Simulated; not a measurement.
Trial structure of AlBSb2, not yet relaxed:

Space group P-4m2 (No. 115). a = 3.894 Å, b = 3.894 Å, c = 5.508 Å, α = 90.00°, β = 90.00°, γ = 90.00°
| atom | site | symmetry | x | y | z |
| --- | --- | --- | --- | --- | --- |
| Al | 1a | -4m2 | 0.0000 | 0.0000 | 0.0000 |
| B | 1c | -4m2 | 0.5000 | 0.5000 | 0.5000 |
| Sb | 2g | 2mm. | 0.5000 | 0.0000 | 0.7500 |

Theory: DFT PBE, scalar-relativistic, plane waves, PAW. Plane waves to 420 eV, a k mesh through Γ of 4×4×4 on the computed 4-atom cell and Gaussian smearing (0.10 eV); no spin polarisation.

The zero of energy is the elements' standard structures at the same level; no fitted shifts are applied.

Question: How far from equilibrium is it?

Answer: The pressure is 16.0 GPa (the mean over three directions, positive in compression), the largest force is 3.93 eV/Å, and the energy is +0.63 eV/atom against the elements. The shortest distance is 2.38 Å.

Question: Is it a good guess?

Answer: A rough one: relaxing gains about 0.35 eV/atom (the start's value is from the coarse mesh, so the gain is rough) in 11 ionic steps and ends at +0.28 eV/atom on the finer mesh. The symmetry stays P-4m2 (No. 115). The volume per atom grows by 14.8 %, from 20.9 to 24.0 Å³. The shortest distance goes from 2.38 Å (Al–Sb and B–Sb) to 2.38 Å (B–Sb). Conventional cell: a = 4.023 Å, c = 5.925 Å. Al has 4 Sb at 2.63 Å; B is surrounded by 4 Sb at 2.38 Å; Sb is surrounded by 2 B at 2.38 Å and 2 Al at 2.63 Å.

The last run used a 12×12×8 mesh (in the run's order of axes) for its 4-atom cell and Gaussian smearing of 0.10 eV. Spin–orbit coupling, which can matter for Sb, is left out. The relaxation can't lower the symmetry of the start, and the grade says only how near the guess is to its own end. A structure relaxed within its symmetry needn't be a true minimum.

Wall-clock times with 4 atoms in the input, where recorded: PBE single point, 2.6 s; PBE cell relaxation (2 runs), 19 s to 2.2 min each. They ran on one thread of AMD EPYC 7R43 (Zen 3). Launch command: `dft run input.yaml --threads 1 --pin off --max-ram 2560MiB --backend cpu --events-out ev --progress --plain --runs-dir out`. The times give a sense of scale, and aren't a controlled comparison. The hosts were shared, and the program was a development build.
